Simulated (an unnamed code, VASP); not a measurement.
# SiGe2 in two plane-wave programs, part 2 of 2

Aim: how closely do two programs agree when they are given the same cell, functional and k mesh? The cell is generated by rule, not measured, and may not be a known phase. The cell is taken from a series of runs on this material, whose earlier steps may have relaxed, scaled, displaced or heated it; both programs get it as it stands.

VASP 6.6.1 and the unnamed code.

So far. Step 2 (VASP: single point, r2SCAN): The run ends at a pressure of -1.44 GPa, with forces up to 1.6 eV/Å.

The structure was built from a prototype and need not be the compound's stable phase.

## (3) the unnamed code: single point, r2SCAN

Level of this step: the unnamed code beside VASP: Kohn-Sham DFT, plane waves, r2SCAN (unnamed code).

The unnamed code runs on its default PAW (the set named soft_2) files.

The same cell, functional, mesh and smearing now go to the unnamed code, which takes its cutoff from its data sets.

input.yaml reads:

```yaml
crystal:
  lattice:
    - [5.2880224348, 5.2880224348, 0.0]
    - [5.2880224348, 0.0, 5.2880224348]
    - [5.2880224348, 0.0, -5.2880224348]
  atoms:
    - { symbol: Si, position: [0.0, 0.5237331311, 0.5] }
    - { symbol: Si, position: [0.0, -0.0237331311, 1.0] }
    - { symbol: Si, position: [0.5, 0.2262668689, 0.75] }
    - { symbol: Si, position: [0.5, 0.7737331311, 0.25] }
    - { symbol: Ge, position: [0.2122338571, 0.1489068699, 0.8938830714] }
    - { symbol: Ge, position: [0.2877661429, 0.6010931301, 0.3561169286] }
    - { symbol: Ge, position: [0.75, 0.1677899414, 0.875] }
    - { symbol: Ge, position: [0.75, 0.5822100586, 0.375] }
    - { symbol: Ge, position: [0.2877661429, 0.611140727, 0.8561169286] }
    - { symbol: Ge, position: [0.2122338571, 0.138859273, 0.3938830714] }
    - { symbol: Ge, position: [0.75, 0.1677899414, 0.375] }
    - { symbol: Ge, position: [0.75, 0.5822100586, 0.875] }
kpoints:
  mp_grid: { grid: [8, 8, 8] }
hamiltonian:
  xc: r2scan
scf:
  occupations: { method: methfessel_paxton, width: 0.2 }
output:
  forces: true
  stress: true
  eigenvalues: true
  write_density: true
  write_potential: true
  elf: true
  volumetric_format: npy
```

The run is started by

```bash
dft run input.yaml --threads 8 --pin off --max-ram 14336MiB --backend cpu --events-out ev --progress --plain --runs-dir out
```

Numbers of over 12 decimals in the logs are rounded to 6 here.

The log of the run:

```text
Engine: dft, aarch64-unknown-linux-gnu
Pseudopotentials: kind: paw
Pseudopotential: Si, paw, valence charge 4, recommended cutoff 500 eV (meta_gga), Si.paw
Pseudopotential: Ge, paw, valence charge 14, recommended cutoff 500 eV (meta_gga), Ge.paw
Functional definition: r2SCAN
  parameter k0 = 0.174
  parameter k1 = 0.065
  parameter a1 = 4.9479
  exchange = r2scan_x(k0 = k0, k1 = k1, a1 = a1)
  correlation = r2scan_c
Crystal: 12 atoms, lattice volume = 295.740 Å³
Basis set: ecut = 500 eV, 7583 PW (Γ), exchange–correlation on 240×240×240 points (64 copies of the dense FFT grid, shifted against one another)
Bands: 77, of which v1, the nominal top of the filled ones, is band 64 counted from 1 (63 counted from 0)
Symmetry: 8 space group operations
Space group: Ibam (ITA 72), of the structure as read, at distance tolerance 6.7e-5 Å
k-points: 95 of 512
Non-local potential: Si, projectors of the file, l = 0: 2, l = 1: 2, l = 2: 2
Non-local potential: Ge, projectors of the file, l = 0: 2, l = 1: 2, l = 2: 3, l = 3: 1
PAW form: soft (Blöchl's): semilocal exchange-correlation on the pseudo side does not see the compensation charge
PAW frozen core: Si, regenerated for the run's functional (the file was generated under x = pbe(κ = 0.804, μ = 0.219515), c = pbe(β = 0.066725))
PAW frozen core: Ge, regenerated for the run's functional (the file was generated under x = pbe(κ = 0.804, μ = 0.219515), c = pbe(β = 0.066725))
PAW one-centre angular grid: Si, 302 points (default); XC on 160 Gauss nodes
PAW one-centre angular grid: Ge, 590 points (default); XC on 160 Gauss nodes
Initial density: superposition of atomic densities (neutral atoms: chi_scale 0, normalization atom), corrected by the library's trained network
Initial wavefunctions: pseudopotential atomic-orbital guess
Functional: x = r2scan, c = r2scan; τ floored in thin density (d = 2e-4 eV/Å³)
SCF iter   1: F=—  HF=-36968.899429 eV  |F-HF|=—  |Δ(HF+E_count)|=         —  Δρ=8.00e-3  dr2=2.72e-1  dr2_τ=2.79e-2  ethr=1.77e-3  ⟨swp⟩=7.3  Hψ=28254  notcnv=0
preconditioner: auto → Kerker (q_TF=auto, 2.373 Å⁻¹)  [metal: Δε(μ)=0.009 eV  Ē_g=7.510 eV  σ=0.200 eV  W_gap=0.04  n_scr=58 (ndim 8)  ℏωp=15.0 eV  f_vac=0.000  D(μ)=5.47/eV (n_scr^D=26)]
SCF iter   2: F=—  HF=-36968.930967 eV  |F-HF|=—  |Δ(HF+E_count)|=   3.15e-2  S|Δr|=    0.00e0  Δρ=4.10e-3  dr2=9.01e-2  dr2_τ=2.19e-4  ethr=2.13e-4  ⟨swp⟩=2.2  Hψ=14535  notcnv=0  defer=1
SCF iter   3: F=—  HF=-36968.916102 eV  |F-HF|=—  |Δ(HF+E_count)|=   1.49e-2  S|Δr|=    0.00e0  Δρ=1.97e-3  dr2=1.98e-2  dr2_τ=1.30e-4  ethr=7.04e-5  ⟨swp⟩=2.0  Hψ=8539  notcnv=0  defer=1
SCF iter   4: F=—  HF=-36968.911833 eV  |F-HF|=—  |Δ(HF+E_count)|=   4.27e-3  S|Δr|=    0.00e0  Δρ=3.97e-4  dr2=9.44e-4  dr2_τ=3.54e-6  ethr=1.55e-5  ⟨swp⟩=2.0  Hψ=9147  notcnv=0  defer=1
SCF iter   5: F=—  HF=-36968.912010 eV  |F-HF|=—  |Δ(HF+E_count)|=   1.77e-4  S|Δr|=    0.00e0  Δρ=1.36e-4  dr2=1.63e-4  dr2_τ=6.25e-7  ethr=7.37e-7  ⟨swp⟩=2.0  Hψ=9372  notcnv=0  defer=1
SCF iter   6: F=—  HF=-36968.912048 eV  |F-HF|=—  |Δ(HF+E_count)|=   3.81e-5  S|Δr|=    0.00e0  Δρ=4.10e-5  dr2=1.62e-5  dr2_τ=7.57e-8  ethr=1.27e-7  ⟨swp⟩=2.9  Hψ=14189  notcnv=0  defer=1
SCF iter   7: F=—  HF=-36968.912021 eV  |F-HF|=—  |Δ(HF+E_count)|=   2.69e-5  S|Δr|=    0.00e0  Δρ=2.13e-5  dr2=2.57e-6  dr2_τ=1.28e-8  ethr=1.26e-8  ⟨swp⟩=2.0  Hψ=12739  notcnv=0  defer=58
SCF iter   8: F=—  HF=-36968.912021 eV  |F-HF|=—  |Δ(HF+E_count)|=   6.78e-8  S|Δr|=    0.00e0  Δρ=1.34e-5  dr2=9.49e-7  dr2_τ=4.39e-9  ethr=2.01e-9  ⟨swp⟩=2.0  Hψ=13175  notcnv=0  defer=68
SCF iter   9: F=-36968.912021 eV  HF=-36968.912021 eV  |F-HF|=1.50e-9  |Δ(HF+E_count)|=   2.48e-8  S|Δr|=    0.00e0  Δρ=3.72e-6  dr2=9.17e-8  dr2_τ=3.02e-10  ethr=7.81e-11  ⟨swp⟩=14.0  Hψ=55844  notcnv=0
SCF 1 converged in 9 iterations: F = -36968.912021 eV  dr2 = 9.17e-8
  greatest PAW one-centre occupation: 0.998 electrons in one spin orbital (limit 2), on the Ge atom at site 11 (counted from 0), in its partial waves of l = 2
SCF converged after 9 iterations
Stability not checked: this state was not tested for a lower state beside it, because cold or Methfessel-Paxton smearing, or corrected tetrahedra, fill the levels in a way that the test cannot read (fill_not_monotonic; see scf.lower_state_search)
Free energy (F): -36968.912021 eV
Harris-Foulkes:  -36968.912021 eV  (|F-HF|=1.50e-9)
Internal energy: -36968.913143 eV  (E = F + TS)
E sigma→0 (E₀):  -36968.912302 eV
Entropy (-TS):   0.001122 eV (0.094 meV/atom)
Fermi energy:    6.475959 eV
--- Per-component energies (eV) ---
  E_band       = -1483.162011
  E_kinetic    = 1034.041844
  E_local      = -21197.649737  (includes V_loc(G=0)·N_el)
  E_nonlocal   = 3442.001678
  E_hartree    = 9255.577018
  E_xc         = -749.232200
  E_vxc        = -730.497239  (∫ρ·V_xc dr)
  E_paw        = -18332.338769  (= ΣΔE_a)
  E_vpaw       = -2581.604269  (= ΣTr[D̂ρ^β])
  E_aug_tail   = 0.000149  (compensation charges beyond the density's cutoff)
  E_vtau       = 39.411156  (kinetic-family band-sum trace: ∫τ·v_τ [+ j·A + Jᵃ·Aᵃ] dr)
  E_ewald      = -10412.321269
  E_core_change = -8.991858  (= ΣΔE_core)
  E_smearing   = 0.001122  (= −TS)
  E_closure    = 0.000000  (closes the sum)
  Σ components = -36968.912021   (vs F -36968.912021, Δ=0.00e0)
--- Forces (eV/Å), atoms counted from 1 ---
  atom   1  Si    -0.01160528    -0.31684283    -0.01160528
  atom   2  Si     0.01160528    -0.31684283     0.01160528
  atom   3  Si     0.01160528     0.31684283     0.01160528
  atom   4  Si    -0.01160528     0.31684283    -0.01160528
  atom   5  Ge    -0.00459701    -1.43379722    -0.00459701
  atom   6  Ge     0.00459701     1.43379722     0.00459701
  atom   7  Ge     1.10596373    -0.00000000     1.10596373
  atom   8  Ge    -1.10596373     0.00000000    -1.10596373
  atom   9  Ge    -0.00459701     1.43379722    -0.00459701
  atom  10  Ge     0.00459701    -1.43379722     0.00459701
  atom  11  Ge     1.10596373    -0.00000000     1.10596373
  atom  12  Ge    -1.10596373    -0.00000000    -1.10596373
  max |Σ_I F_I| component: 4.34e-16 eV/Å
--- Stress (GPa, compression-positive) ---
       -1.904248       0.000000       0.171909
        0.000000      -0.439171       0.000000
        0.171909       0.000000      -1.904248
  P = ⅓ Tr σ = -1.4159 GPa (-14.159 kbar)
--- Band table (eV; the first three rows and the last of 95) ---
  k-point 0: bands = [... 60 lower, 6.0909, 6.5264, 6.5837, 7.1058, 7.3224, 7.4155, 7.7086, 7.9117, ... 9 higher]
  k-point 1: bands = [... 60 lower, 5.8868, 6.5451, 6.7109, 6.9381, 7.2519, 7.2737, 7.8489, 8.0862, ... 9 higher]
  k-point 2: bands = [... 60 lower, 5.6737, 6.2116, 6.3406, 6.6438, 7.1049, 7.2039, 7.6515, 7.6846, ... 9 higher]
  k-point 94: bands = [... 60 lower, 4.6162, 4.7861, 5.8398, 6.0060, 6.6814, 6.9665, 7.1642, 7.4087, ... 9 higher]
```

Run time: 95 s. Hardware: 8 threads of Arm Neoverse N1, shared host; peak memory 3.7 GiB.

The run ends at a pressure of -1.42 GPa, with forces up to 1.6 eV/Å.

## (4) Side by side

Known differences besides the potentials themselves: VASP keeps PBE cores, the unnamed code makes them for the functional; the cutoff is 500 eV in the unnamed code and 550 eV in VASP. Total energies have different zeros and are not compared.

Compared:

```csv
quantity,unnamed code,VASP,difference
pressure (GPa),-1.42,-1.44,+0.02
```

Forces on 8 of the 12 atoms, those with the largest forces and the largest differences (eV/Å; atoms numbered as in POSCAR):

```csv
atom,"unnamed code x, y, z","VASP x, y, z"
Ge5,"-0.005, -1.434, -0.005","-0.008, -1.438, -0.008"
Ge6,"0.005, 1.434, 0.005","0.008, 1.438, 0.008"
Ge7,"1.106, 0.000, 1.106","1.109, 0.000, 1.109"
Ge8,"-1.106, 0.000, -1.106","-1.109, 0.000, -1.109"
Ge9,"-0.005, 1.434, -0.005","-0.008, 1.438, -0.008"
Ge10,"0.005, -1.434, 0.005","0.008, -1.438, 0.008"
Ge11,"1.106, 0.000, 1.106","1.109, 0.000, 1.109"
Ge12,"-1.106, 0.000, -1.106","-1.109, 0.000, -1.109"
```

The forces differ by 2.7 meV/Å r.m.s., which is 0.4 % of the r.m.s. force of 0.717 eV/Å (both taken over all components).

## (5) Results

| Property | Result |
| --- | --- |
| r.m.s. force difference (single point, r2SCAN) | 0.37 % of the r.m.s. force |

In words: The r.m.s. force difference is 0.37 % of the r.m.s. force (single point, r2SCAN), within the 3 % picked in this series as the mark of a large difference. Such differences can come from data sets, numerical settings and the points named under the comparisons, not from the functional's error against experiment.

[Lines on the potential files, build, host, timing and source positions are cut from VASP's logs without a mark.]

[Logs are printed without paths, hosts, clocks, repeated set-up lines and the standing remarks that a program may print on its own settings, such as how far it seeks lower states.]

[Hosts, paths, dates, database ids (printed as entryN), source tags and the programs' standing remarks are cut or masked in the printed files.]

[VASP runs that did not converge can be left out without a line of their own.]
